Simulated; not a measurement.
G0W0 run on BaO (Fm-3m)

Computed with an electronic-structure code-dev, G0W0@PBE, full frequency by contour deformation, hard PAW set made for 700 eV, band sums completed.

Input:

```yaml
crystal:
  lattice:
    - [0.0, 2.5484, 2.5484]
    - [2.5484, 0.0, 2.5484]
    - [2.5484, 2.5484, 0.0]
  atoms:
    - { symbol: Ba, position: [0.0, 0.0, 0.0] }
    - { symbol: O, position: [0.5, 0.5, 0.5] }
basis:
  precision: f64
  xc_grid: 2
  ecutwfc: 700
  ecutrho_ratio: 4
kpoints:
  mp_grid: { grid: [4, 4, 4], shift: [0, 0, 0] }
hamiltonian:
  xc: pbe
  dispersion: none
  pseudopotentials:
    kind: paw
    paw:
      Ba: "pseudopotentials/Ba.paw"
      O: "pseudopotentials/O.paw"
magnetization:
  spin_polarized: false
scf:
  lower_state_search: "off"
  max_iter: 200
  occupations: { method: fixed }
  convergence: { dr2_threshold: "1e-10 eV" }
output: {}
gw:
  n_empty_bands: 87
  ecut_chi: 200
  ecutfock_ratio: 2
  qp_bands: [v1, c1]
  screening: { model: contour_deformation }
  band_sum: completed
```

Levels count from the highest filled Kohn-Sham level listed; ε_QP = ε_KS + Z(Σ − Vxc). VB is the top filled band, CB the lowest empty one. Points in brackets are given in fractions of the reciprocal vectors.

```
              k  band  ε_KS (eV)  Σx − Vxc (eV)  Σc (eV)     Z  ε_QP (eV)
              Γ    VB      -1.39          -5.18     3.22  0.73      -2.83
              Γ    CB       4.29           5.18    -4.73  0.82       4.66
(0, -0.5, -0.5)    VB       0.00          -4.57     2.60  0.75      -1.48
(0, -0.5, -0.5)    CB       0.82           4.40    -4.22  0.83       0.98
```

The gap (direct at k = (0, -0.5, -0.5)) opens from 0.82 eV to 2.46 eV.

Electronic (ion-clamped) dielectric constant on this mesh, from the head of the inverse dielectric matrix: 4.5.

This ran on a trial build of the method. The cell is a model at fixed atoms and needn't be the relaxed known crystal. Spin-orbit coupling is left out. The mesh is coarse, so these are values at the stated settings, not converged ones. The response is still cut, so the gap isn't quite at its basis limit. The build that completes the sums treats q → 0 its own way, which shifts gaps on a coarse mesh by up to tenths of an eV. The gap is read on the mesh, and the crystal's band edges can lie off it. Meshes this coarse can overestimate the dielectric constant by a tenth and more.
